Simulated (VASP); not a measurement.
# SiO₂: deformation potentials

SiO₂, P4_2/mnm (no. 136), 6 atoms in the cell. PBE, deformation potentials by finite strains; PAW potentials Si, O (PBE set).

Variation: hydrostatic, xx, zz deformation; Step (strain; for the hydrostatic kind the relative change of volume): 0.01; Strains: hydrostatic, xx, zz.

## Input

INCAR.step1:
```
SYSTEM = SiO2
PREC = Accurate
ENCUT = 520
EDIFF = 1E-8
LREAL = .FALSE.
LASPH = .TRUE.
LWAVE = .FALSE.
LCHARG = .FALSE.
ALGO = Normal
NELM = 100
ISMEAR = 0
SIGMA = 0.01
EFERMI = MIDGAP
GGA = PE
IBRION = 2
ISIF = 3
NSW = 60
EDIFFG = -0.001
```

INCAR.step2, as INCAR.step1 but for:
```
- IBRION = 2
- ISIF = 3
- NSW = 60
- EDIFFG = -0.001
+ ISYM = 0
+ NBANDS = 24
```

INCAR.step3, as INCAR.step2 but for:
```
- ISYM = 0
- NBANDS = 24
+ IBRION = 2
+ ISIF = 2
+ NSW = 40
+ EDIFFG = -0.001
```

INCAR.step4, as INCAR.step3 but for:
```
- IBRION = 2
- ISIF = 2
- NSW = 40
- EDIFFG = -0.001
+ ICORELEVEL = 1
+ NBANDS = 24
```

KPOINTS.step1:
```
k-points
0
Gamma
  7 7 11
```

KPOINTS.step2:
```
k-points
0
Gamma
  6 6 10
```

KPOINTS.step3:
```
k-points
0
Gamma
  5 5 8
```

KPOINTS_OPT:
```
Gamma, valence top, conduction bottom
3
Reciprocal
 0.0000000000  0.0000000000  0.0000000000 1
 0.0000000000  0.0000000000  0.0000000000 1
 0.0000000000  0.0000000000  0.0000000000 1
```

POSCAR.step1:
```
SiO2
1.0
    4.2331690000      0.0000000000      0.0000000000
    0.0000000000      4.2331690000      0.0000000000
    0.0000000000      0.0000000000      2.6934950000
Si O
2 4
Direct
    0.0000000000      0.0000000000      0.0000000000
    0.5000000000      0.5000000000      0.5000000000
    0.8068390000      0.1931610000      0.5000000000
    0.3068390000      0.3068390000      0.0000000000
    0.1931610000      0.8068390000      0.5000000000
    0.6931610000      0.6931610000      0.0000000000
```

POSCAR.step2:
```
Si O
 1.0000000000000000
     4.2334244585630127    0.0000000000000000    0.0000000000000000
     0.0000000000000000    4.2334244585630127    0.0000000000000000
     0.0000000000000000    0.0000000000000000    2.6935443039111067
 Si  O
   2   4
Direct
  0.0000000000000000  0.0000000000000000  1.0000000000000000
  0.5000000000000000  0.5000000000000000  0.5000000000000000
  0.8068162686681304  0.1931837313318695  0.5000000000000000
  0.3068162686681306  0.3068162686681306  1.0000000000000000
  0.1931837313318695  0.8068162686681304  0.5000000000000000
  0.6931837313318697  0.6931837313318697  0.0000000000000000
```

POSCAR.step3:
```
Si O
 1.0000000000000000
     4.2193365366154181    0.0000000000000000    0.0000000000000000
     0.0000000000000000    4.2193365366154181    0.0000000000000000
     0.0000000000000000    0.0000000000000000    2.6845807704201210
 Si  O
   2   4
Direct
  0.0000000000000000  0.0000000000000000  1.0000000000000000
  0.5000000000000000  0.5000000000000000  0.5000000000000000
  0.8068162686681304  0.1931837313318695  0.5000000000000000
  0.3068162686681306  0.3068162686681306  1.0000000000000000
  0.1931837313318695  0.8068162686681304  0.5000000000000000
  0.6931837313318696  0.6931837313318696  0.0000000000000000
```

POSCAR.step4:
```
Si O
   1.00000000000000
     4.2193365366154181    0.0000000000000000    0.0000000000000000
     0.0000000000000000    4.2193365366154181    0.0000000000000000
     0.0000000000000000    0.0000000000000000    2.6845807704201210
  Si              O
     2     4
Direct
     0.0000000000000000    0.0000000000000000    0.0000000000000000
     0.5000000000000000    0.5000000000000000    0.5000000000000000
     0.8064433494506069    0.1935566505493931    0.5000000000000000
     0.3064433494506069    0.3064433494506069    0.0000000000000000
     0.1935566505493931    0.8064433494506069    0.5000000000000000
     0.6935566505493931    0.6935566505493931    0.0000000000000000
```

POSCAR.step5:
```
Si O
 1.0000000000000000
     4.2475594186037000    0.0000000000000000    0.0000000000000000
     0.0000000000000000    4.2475594186037000    0.0000000000000000
     0.0000000000000000    0.0000000000000000    2.7025377656998470
 Si  O
   2   4
Direct
  0.0000000000000000  0.0000000000000000  1.0000000000000000
  0.5000000000000000  0.5000000000000000  0.5000000000000000
  0.8068162686681304  0.1931837313318695  0.5000000000000000
  0.3068162686681306  0.3068162686681306  1.0000000000000000
  0.1931837313318695  0.8068162686681304  0.5000000000000000
  0.6931837313318696  0.6931837313318696  0.0000000000000000
```

POSCAR.step6:
```
Si O
   1.00000000000000
     4.2475594186037000    0.0000000000000000    0.0000000000000000
     0.0000000000000000    4.2475594186037000    0.0000000000000000
     0.0000000000000000    0.0000000000000000    2.7025377656998470
  Si              O
     2     4
Direct
     0.0000000000000000    0.0000000000000000    0.0000000000000000
     0.5000000000000000    0.5000000000000000    0.5000000000000000
     0.8071939287048879    0.1928060712951121    0.5000000000000000
     0.3071939287048879    0.3071939287048879    0.0000000000000000
     0.1928060712951121    0.8071939287048879    0.5000000000000000
     0.6928060712951121    0.6928060712951121    0.0000000000000000
```

POSCAR.step7:
```
Si O
 1.0000000000000000
     4.1910902139773825    0.0000000000000000    0.0000000000000000
     0.0000000000000000    4.2334244585630127    0.0000000000000000
     0.0000000000000000    0.0000000000000000    2.6935443039111067
 Si  O
   2   4
Direct
  0.0000000000000000  0.0000000000000000  1.0000000000000000
  0.5000000000000000  0.5000000000000000  0.5000000000000000
  0.8068162686681304  0.1931837313318695  0.5000000000000000
  0.3068162686681306  0.3068162686681306  1.0000000000000000
  0.1931837313318695  0.8068162686681304  0.5000000000000000
  0.6931837313318697  0.6931837313318697  0.0000000000000000
```

POSCAR.step8:
```
Si O
   1.00000000000000
     4.1910902139773825    0.0000000000000000    0.0000000000000000
     0.0000000000000000    4.2334244585630127    0.0000000000000000
     0.0000000000000000    0.0000000000000000    2.6935443039111067
  Si              O
     2     4
Direct
     0.0000000000000000    0.0000000000000000    0.0000000000000000
     0.5000000000000000    0.5000000000000000    0.5000000000000000
     0.8043150878930606    0.1917975653149331    0.5000000000000000
     0.3043150878930607    0.3082024346850669    0.0000000000000000
     0.1956849121069394    0.8082024346850669    0.5000000000000000
     0.6956849121069394    0.6917975653149331    0.0000000000000000
```

POSCAR.step9:
```
Si O
 1.0000000000000000
     4.2757587031486430    0.0000000000000000    0.0000000000000000
     0.0000000000000000    4.2334244585630127    0.0000000000000000
     0.0000000000000000    0.0000000000000000    2.6935443039111067
 Si  O
   2   4
Direct
  0.0000000000000000  0.0000000000000000  1.0000000000000000
  0.5000000000000000  0.5000000000000000  0.5000000000000000
  0.8068162686681303  0.1931837313318695  0.5000000000000000
  0.3068162686681306  0.3068162686681306  1.0000000000000000
  0.1931837313318695  0.8068162686681304  0.5000000000000000
  0.6931837313318696  0.6931837313318697  0.0000000000000000
```

POSCAR.step10:
```
Si O
   1.00000000000000
     4.2757587031486430    0.0000000000000000    0.0000000000000000
     0.0000000000000000    4.2334244585630127    0.0000000000000000
     0.0000000000000000    0.0000000000000000    2.6935443039111067
  Si              O
     2     4
Direct
     0.0000000000000000    0.0000000000000000    0.0000000000000000
     0.5000000000000000    0.5000000000000000    0.5000000000000000
     0.8091742297852315    0.1943973035874555    0.5000000000000000
     0.3091742297852315    0.3056026964125446    0.0000000000000000
     0.1908257702147685    0.8056026964125445    0.5000000000000000
     0.6908257702147685    0.6943973035874555    0.0000000000000000
```

POSCAR.step11:
```
Si O
 1.0000000000000000
     4.2334244585630127    0.0000000000000000    0.0000000000000000
     0.0000000000000000    4.2334244585630127    0.0000000000000000
     0.0000000000000000    0.0000000000000000    2.6666088608719956
 Si  O
   2   4
Direct
  0.0000000000000000  0.0000000000000000  0.9999999999999999
  0.5000000000000000  0.5000000000000000  0.4999999999999999
  0.8068162686681304  0.1931837313318695  0.4999999999999999
  0.3068162686681306  0.3068162686681306  0.9999999999999999
  0.1931837313318695  0.8068162686681304  0.4999999999999999
  0.6931837313318697  0.6931837313318697  0.0000000000000000
```

POSCAR.step12:
```
Si O
   1.00000000000000
     4.2334244585630127    0.0000000000000000    0.0000000000000000
     0.0000000000000000    4.2334244585630127    0.0000000000000000
     0.0000000000000000    0.0000000000000000    2.6666088608719956
  Si              O
     2     4
Direct
     0.0000000000000000    0.0000000000000000    0.0000000000000000
     0.5000000000000000    0.5000000000000000    0.5000000000000000
     0.8067939180930535    0.1932060819069465    0.5000000000000000
     0.3067939180930535    0.3067939180930535    0.0000000000000000
     0.1932060819069465    0.8067939180930535    0.5000000000000000
     0.6932060819069465    0.6932060819069465    0.0000000000000000
```

POSCAR.step13:
```
Si O
 1.0000000000000000
     4.2334244585630127    0.0000000000000000    0.0000000000000000
     0.0000000000000000    4.2334244585630127    0.0000000000000000
     0.0000000000000000    0.0000000000000000    2.7204797469502178
 Si  O
   2   4
Direct
  0.0000000000000000  0.0000000000000000  1.0000000000000000
  0.5000000000000000  0.5000000000000000  0.5000000000000000
  0.8068162686681304  0.1931837313318695  0.5000000000000000
  0.3068162686681306  0.3068162686681306  1.0000000000000000
  0.1931837313318695  0.8068162686681304  0.5000000000000000
  0.6931837313318697  0.6931837313318697  0.0000000000000000
```

POSCAR.step14:
```
Si O
   1.00000000000000
     4.2334244585630127    0.0000000000000000    0.0000000000000000
     0.0000000000000000    4.2334244585630127    0.0000000000000000
     0.0000000000000000    0.0000000000000000    2.7204797469502178
  Si              O
     2     4
Direct
     0.0000000000000000    0.0000000000000000    0.0000000000000000
     0.5000000000000000    0.5000000000000000    0.5000000000000000
     0.8067892177707863    0.1932107822292137    0.5000000000000000
     0.3067892177707863    0.3067892177707863    0.0000000000000000
     0.1932107822292137    0.8067892177707863    0.5000000000000000
     0.6932107822292137    0.6932107822292137    0.0000000000000000
```

Commands (each step's output is kept before the next begins):
```
cat potpaw_PBE.64/Si/POTCAR potpaw_PBE.64/O/POTCAR > POTCAR
cp INCAR.step1 INCAR
cp KPOINTS.step1 KPOINTS
cp POSCAR.step1 POSCAR
mpirun -np 2 vasp_std > vasp.out
cp CONTCAR POSCAR
cp INCAR.step2 INCAR
cp KPOINTS.step2 KPOINTS
cp POSCAR.step2 POSCAR
mpirun -np 2 vasp_std > vasp.out
cp INCAR.step3 INCAR
cp KPOINTS.step3 KPOINTS
cp POSCAR.step3 POSCAR
mpirun -np 2 vasp_std > vasp.out
cp INCAR.step4 INCAR
cp POSCAR.step4 POSCAR
mpirun -np 2 vasp_std > vasp.out
cp INCAR.step3 INCAR
cp POSCAR.step5 POSCAR
mpirun -np 2 vasp_std > vasp.out
cp INCAR.step4 INCAR
cp POSCAR.step6 POSCAR
mpirun -np 2 vasp_std > vasp.out
cp INCAR.step3 INCAR
cp POSCAR.step7 POSCAR
mpirun -np 2 vasp_std > vasp.out
cp INCAR.step4 INCAR
cp POSCAR.step8 POSCAR
mpirun -np 2 vasp_std > vasp.out
cp INCAR.step3 INCAR
cp POSCAR.step9 POSCAR
mpirun -np 2 vasp_std > vasp.out
cp INCAR.step4 INCAR
cp POSCAR.step10 POSCAR
mpirun -np 2 vasp_std > vasp.out
cp INCAR.step3 INCAR
cp POSCAR.step11 POSCAR
mpirun -np 2 vasp_std > vasp.out
cp INCAR.step4 INCAR
cp POSCAR.step12 POSCAR
mpirun -np 2 vasp_std > vasp.out
cp INCAR.step3 INCAR
cp POSCAR.step13 POSCAR
mpirun -np 2 vasp_std > vasp.out
cp INCAR.step4 INCAR
cp POSCAR.step14 POSCAR
mpirun -np 2 vasp_std > vasp.out
```

## Result

- Gap deformation potential per relative change of volume (eV): -15.80
- The same for the direct gap at Gamma per relative change of volume (eV): -15.80
- Gap deformation potential per strain xx, mean over the states that are equal without strain (eV): -13.07
- Gap deformation potential per strain zz, mean over the states that are equal without strain (eV): -21.27

Shift of the valence top, mean over its states that are equal at rest, against the deepest core levels (eV):

| k point | per relative change of volume | per strain xx | per strain zz |
|---|---|---|---|
| 0.000 0.000 0.000 | 2.27 | 1.26 | 4.34 |

Shift of the conduction bottom, mean over its states that are equal at rest, against the deepest core levels (eV):

| k point | per relative change of volume | per strain xx | per strain zz |
|---|---|---|---|
| 0.000 0.000 0.000 | -13.53 | -11.82 | -16.92 |

Limits: Shifts of single edges take the deepest core levels as the reference, which a strain moves a little too.

VASP 6.6.1 took 409 s on 2 cores (Intel Xeon Platinum 8259CL @ 2.50GHz (Skylake/Cascade Lake)), a shared host.
